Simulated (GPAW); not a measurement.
# RuN (Fm-3m) in GPAW: single point with PBE

Aim: the single point of RuN with PBE.

All numbers are computed with GPAW 26.7.0; they aren't measurements. Logs are shortened: lines on timing, memory, paths and dates and some standing lists are left out, and cuts for length are marked. The log counts tension as positive stress, the text compression.

### 1 The structure

Symmetry: Fm-3m, No. 225, cubic system. The conventional cell has a = 4.510 Å, b = 4.510 Å, c = 4.510 Å, α = 90.00°, β = 90.00°, γ = 90.00°. Ru (site symmetry m-3m) is surrounded by 6 N at 2.25 Å. N (site symmetry m-3m) has 6 Ru at 2.25 Å as nearest neighbours.

The cell comes from a database or a generator and needn't be the stable form of this composition.

### 2 Single point, PBE

Contents of run.py:

```python
from ase import Atoms
from ase.dft.bandgap import bandgap
from ase.io import write
from ase.units import GPa
from gpaw import GPAW, PW

atoms = Atoms(['Ru', 'N'],
              cell=[[0.0, 2.25483487, 2.25483487],
                    [2.25483487, 0.0, 2.25483487],
                    [2.25483487, 2.25483487, 0.0]],
              scaled_positions=[[0.5, 0.5, 0.5],
                                [0.0, 0.0, 0.0]],
              pbc=True)

calc = GPAW(mode=PW(600),
            xc='PBE',
            kpts={'size': (8, 8, 8), 'gamma': True},
            occupations={'name': 'fermi-dirac', 'width': 0.05},
            nbands=21,
            maxiter=120,
            txt='gpaw.txt')
atoms.calc = calc
energy = atoms.get_potential_energy()
forces = atoms.get_forces()
stress = atoms.get_stress()
calc.write('gs.gpw')
write('result.traj', atoms)
print(f'Energy: {energy:.6f} eV')
print('Forces (eV/A):')
print(forces.round(4))
print('Stress (GPa):', (stress / GPa).round(3))
print('Fermi level:', round(calc.get_fermi_level(), 4), 'eV')
print(f'Gap: {bandgap(calc)[0]:.4f} eV, direct: {bandgap(calc, direct=True)[0]:.4f} eV')
```

Potentials or basis: GPAW PAW data sets (gpaw-data 1.2.1), pw.

Started as:

```bash
$ OMP_NUM_THREADS=1 python run.py
```

gpaw.txt:

```text
__  _  _
 | _ |_)|_||  |
 |__||  | ||/\| - 26.7.0

Input parameters:
  mode=PW(ecut=600.0),
  kpts=MonkhorstPack(size=(8, 8, 8), gamma=True),
  maxiter=120,
  nbands=21,
  occupations=Occupations(name='fermi-dirac', width=0.05),
  xc=XC(name='PBE')

Diagonalizing LCAO Hamiltonian
Converting LCAO to pw mode

              Ru

       N

Atoms  # Å, Bohr magnetons
|   | symbol |        x |        y |        z |    initial magnetic moments |
|---|--------|----------|----------|----------|-----------------------------|
| 0 |     Ru | 2.254835 | 2.254835 | 2.254835 | ( 0.0000,  0.0000,  0.0000) |
| 1 |      N | 0.000000 | 0.000000 | 0.000000 | ( 0.0000,  0.0000,  0.0000) |

Unit cell  # Å
| periodic |        x |        y |        z |  lengths |    angles |
|----------|----------|----------|----------|----------|-----------|
|      yes | 0.000000 | 2.254835 | 2.254835 | 3.188818 | 60.000000 |
|      yes | 2.254835 | 0.000000 | 2.254835 | 3.188818 | 60.000000 |
|      yes | 2.254835 | 2.254835 | 0.000000 | 3.188818 | 60.000000 |

Number of symmetries: 48
Symmetry operations  # r_c * U_cc + t_c -> r_c
|    | kind |            matrix            |
|----|------|------------------------------|
|  0 |  σ   |  1, 0, 0,  1, 0,-1,  1,-1, 0 |
|  1 |  C2  |  1, 0, 0,  1,-1, 0,  1, 0,-1 |
|  2 |  E   |  1, 0, 0,  0, 1, 0,  0, 0, 1 |
|  3 |  σ   |  1, 0, 0,  0, 0, 1,  0, 1, 0 |
|  4 |  C4  |  1, 0,-1,  1, 0, 0,  1,-1, 0 |
|  5 |  S6  |  1, 0,-1,  1,-1, 0,  1, 0, 0 |
|  6 |  σ   |  1, 0,-1,  0, 1,-1,  0, 0,-1 |
|  7 |  C3  |  1, 0,-1,  0, 0,-1,  0, 1,-1 |
|  8 |  S6  |  1,-1, 0,  1, 0, 0,  1, 0,-1 |
|  9 |  C4  |  1,-1, 0,  1, 0,-1,  1, 0, 0 |
| 10 |  C3  |  1,-1, 0,  0,-1, 1,  0,-1, 0 |
| 11 |  σ   |  1,-1, 0,  0,-1, 0,  0,-1, 1 |
| 12 |  σ   |  0, 1, 0,  1, 0, 0,  0, 0, 1 |
| 13 |  C4  |  0, 1, 0,  0, 1,-1, -1, 1, 0 |
| 14 |  C3  |  0, 1, 0,  0, 0, 1,  1, 0, 0 |
| 15 |  S6  |  0, 1, 0, -1, 1, 0,  0, 1,-1 |
| 16 |  C2  |  0, 1,-1,  1, 0,-1,  0, 0,-1 |
| 17 |  σ   |  0, 1,-1,  0, 1, 0, -1, 1, 0 |
| 18 |  S4  |  0, 1,-1,  0, 0,-1,  1, 0,-1 |
| 19 |  C4  |  0, 1,-1, -1, 1, 0,  0, 1, 0 |
| 20 |  C3  |  0, 0, 1,  1, 0, 0,  0, 1, 0 |
| 21 |  σ   |  0, 0, 1,  0, 1, 0,  1, 0, 0 |
| 22 |  S6  |  0, 0, 1,  0,-1, 1, -1, 0, 1 |
| 23 |  C4  |  0, 0, 1, -1, 0, 1,  0,-1, 1 |
| 24 |  S4  |  0, 0,-1,  1, 0,-1,  0, 1,-1 |
| 25 |  C3  |  0, 0,-1,  0, 1,-1,  1, 0,-1 |
| 26 |  C2  |  0, 0,-1,  0,-1, 0, -1, 0, 0 |
| 27 |  S6  |  0, 0,-1, -1, 0, 0,  0,-1, 0 |
| 28 |  S4  |  0,-1, 1,  1,-1, 0,  0,-1, 0 |
| 29 |  C4  |  0,-1, 1,  0, 0, 1, -1, 0, 1 |
| 30 |  C2  |  0,-1, 1,  0,-1, 0,  1,-1, 0 |
| 31 |  σ   |  0,-1, 1, -1, 0, 1,  0, 0, 1 |
| 32 |  C3  |  0,-1, 0,  1,-1, 0,  0,-1, 1 |
| 33 |  S6  |  0,-1, 0,  0, 0,-1, -1, 0, 0 |
| 34 |  S4  |  0,-1, 0,  0,-1, 1,  1,-1, 0 |
| 35 |  C2  |  0,-1, 0, -1, 0, 0,  0, 0,-1 |
| 36 |  C2  | -1, 1, 0,  0, 1, 0,  0, 1,-1 |
| 37 |  S6  | -1, 1, 0,  0, 1,-1,  0, 1, 0 |
| 38 |  S4  | -1, 1, 0, -1, 0, 1, -1, 0, 0 |
| 39 |  C3  | -1, 1, 0, -1, 0, 0, -1, 0, 1 |
| 40 |  S6  | -1, 0, 1,  0, 0, 1,  0,-1, 1 |
| 41 |  C2  | -1, 0, 1,  0,-1, 1,  0, 0, 1 |
| 42 |  C3  | -1, 0, 1, -1, 1, 0, -1, 0, 0 |
| 43 |  S4  | -1, 0, 1, -1, 0, 0, -1, 1, 0 |
| 44 |  C2  | -1, 0, 0,  0, 0,-1,  0,-1, 0 |
| 45 |  i   | -1, 0, 0,  0,-1, 0,  0, 0,-1 |
| 46 |  σ   | -1, 0, 0, -1, 1, 0, -1, 0, 1 |
| 47 |  C2  | -1, 0, 0, -1, 0, 1, -1, 1, 0 |

BZ-sampling:
  Number of BZ points: 512
  Number of IBZ points: 29

  Monkhorst-Pack size: [8, 8, 8]
  Monkhorst-Pack shift: [0.0625, 0.0625, 0.0625]

K-points  # in reciprocal-cell coordinates
|     |                                coordinates |     weight |
|-----|--------------------------------------------|------------|
|   0 | (  0.00000000,   0.00000000,   0.00000000) | 0.00195312 |
|   1 | (  0.12500000,   0.12500000,   0.00000000) | 0.01171875 |
|   2 | (  0.12500000,   0.12500000,   0.12500000) | 0.01562500 |
|   3 | (  0.25000000,   0.12500000,   0.12500000) | 0.02343750 |
|   4 | (  0.25000000,   0.25000000,   0.00000000) | 0.01171875 |
|   5 | (  0.25000000,   0.25000000,   0.12500000) | 0.04687500 |
|   6 | (  0.25000000,   0.25000000,   0.25000000) | 0.01562500 |
|   7 | (  0.37500000,   0.25000000,  -0.37500000) | 0.04687500 |
|   8 | (  0.37500000,   0.25000000,   0.12500000) | 0.04687500 |
|   9 | (  0.37500000,   0.25000000,   0.25000000) | 0.04687500 |
| ... |                                            |            |
|  28 | (  0.50000000,   0.50000000,   0.50000000) | 0.00781250 |

Plane wave coefficients: 778
Cutoff: 600.0 eV

Spin-components: 1 (collinear spins)
Bands:           21
Projectors:      11
Spin-degeneracy: 2
Datatype:        complex128

Parallelization:
  kpt:    1
  domain: 1
  band:   1

Density:
  Valence electrons: 21.0
  Components: 1
  Grid points: [20 20 20]
  Charge: 0.0  # |e|

Potential:
  Grid points: [20 20 20]

species:
  Ru:
    name:    Ruthenium
    Z:       44.0
    valence: 16
    core:    28
    charge:  0.0  # [|e|]
    compensation charges:
      type: gauss
      rc: 0.39  # [Å]
      lmax: 2
    cutoffs:
      filter: 2.16  # [Å]
      core: 1.30  # [Å]
    projectors
    | kind |    occ | energy [eV] | rcut [Å] |
    |------|--------|-------------|----------|
    |   4s |  2.000 |     -76.316 |    1.281 |
    |   5s |  1.000 |      -4.236 |    1.281 |
    |   4p |  6.000 |     -46.423 |    1.286 |
    |   5p |  0.000 |      -0.913 |    1.286 |
    |   4d |  7.000 |      -5.203 |    1.254 |
    |    d |        |      22.008 |    1.254 |

    Using partial waves for Ru as LCAO basis

  N:
    name:    Nitrogen
    Z:       7.0
    valence: 5
    core:    2
    charge:  0.0  # [|e|]
    compensation charges:
      type: gauss
      rc: 0.18  # [Å]
      lmax: 2
    cutoffs:
      filter: 1.11  # [Å]
      core: 0.96  # [Å]
    projectors
    | kind |    occ | energy [eV] | rcut [Å] |
    |------|--------|-------------|----------|
    |   2s |  2.000 |     -18.583 |    0.603 |
    |   2p |  3.000 |      -7.089 |    0.529 |
    |    s |        |       8.629 |    0.603 |
    |    p |        |      20.123 |    0.529 |
    |    d |        |       0.000 |    0.577 |

    Using partial waves for N as LCAO basis

Reference energy: -124726.846487  # eV

eigensolver:
  PPCG
  Converge bands: occupied
  niter=2

density mixing:
  MSR1-Mixer
  Pratt-step length: 0.05
  Maximum mixing coefficient: 0.75
  Old densities: 10
  SVD Regularization: 0.005
  Good broyden scale: 1.0
  Trust region scale: 1.0
  Backstep threshold: 4.0
  History deletion threshold: 6.0
  Fourier metric: weight=20.0, sigma=0.015

occupation numbers:
  Fermi-Dirac:
    width: 0.0500  # eV

poisson solver:
  ecut: 4800.0  # eV

xc functional:
  name: PBE with 2 nearest neighbor stencil

convergence criteria:
- Maximum [total energy] change in last 3 cyles: 0.0005 eV / valence electron
- Maximum integral of absolute [dens]ity change: 0.0001 electrons / valence electron
- Maximum integral of absolute [eigenst]ate change: 4e-08 eV^2 / valence electron
maximum number of iterations: 120

SCF iterations
|iter     | |      energy | eigst |  dens |
|---------|-|-------------|-------|-------|
|iter:   1| |  -17.860778 | +0.02 |       |
|iter:   2| |  -16.869093 | -2.26 | -0.92 |
|iter:   3| |  -15.622277 | -1.72 | -1.02 |
|iter:   4| |  -15.571888 | -3.16 | -1.62 |
|iter:   5| |  -15.575597 | -3.09 | -1.86 |
|iter:   6| |  -15.564656 | -3.88 | -2.03 |
|iter:   7| |  -15.564664 | -5.51 | -2.96 |
|iter:   8| |  -15.564676c| -6.74 | -3.60 |
|iter:   9| |  -15.564672c| -7.87c| -3.98 |
|iter:  10| |  -15.564671c| -8.74c| -5.06c|

Converged in 10 steps
Energy contributions relative to reference atoms: (reference = -124726.846487)

Energy contributions:
  Kinetic:          -7.743857
  Coulomb:           2.723622
  Zero:             -0.354893
  External:          0.000000
  Xc:              -10.169502
  Entropy:          -0.040082
  Spinorbit:         0.000000
  ----------------------------
  Free energy:     -15.584712
  Extrapolated:    -15.564671

dipole moment: (-11.237881, -11.237881, -11.237881)  # |e|*Ang

Fermi level: 10.474
Eigenvalues  # (at kpt = [0.000, 0.000, 0.000])
| band index |      eig [eV] | occ [0-2] |
|------------|---------------|-----------|
|          0 |       -62.580 |     2.000 |
|        ... |               |           |
|          5 |         8.019 |     2.000 |
|          6 |         8.019 |     2.000 |
|          7 |         8.019 |     2.000 |
|          8 |         8.476 |     2.000 |
|          9 |         8.476 |     2.000 |
|         10 |         8.476 |     2.000 |
|         11 |         8.810 |     2.000 |
|         12 |         8.810 |     2.000 |
|         13 |        13.540 |     0.000 |
|         14 |        23.234 |     0.000 |
|         15 |        30.215 |     0.000 |
|         16 |        30.215 |     0.000 |
|         17 |        30.215 |     0.000 |
|         18 |        34.543 |     0.000 |
|         19 |        34.543 |     0.000 |
|         20 |        34.543 |     0.000 |

No gap
No difference between direct/indirect transitions

Forces  # eV/Ang
|        x |        y |        z |
|----------|----------|----------|
|  0.00000 | -0.00000 | -0.00000 |  # Ru   0
| -0.00000 |  0.00000 | -0.00000 |  # N    1

Stress tensor  # eV/Ang^3
|         x |         y |         z |
|-----------|-----------|-----------|
|  0.226249 | -0.000000 | -0.000000 |
| -0.000000 |  0.226249 |  0.000000 |
| -0.000000 |  0.000000 |  0.226249 |

# Writing to gs.gpw (mode='')
```

Wall time 11 s (1 thread of Arm Neoverse V1, shared host); peak memory 0.14 GiB.

What came out:

- Free energy: -15.5847 eV
- Pressure: -36.2 GPa
- Band gap on the k mesh: none (metal or under the smearing width)

Caveat: the cutoff is short for stress and forces, so pressures can be off by a GPa or more; the pressure on the cell as given is tens of GPa.
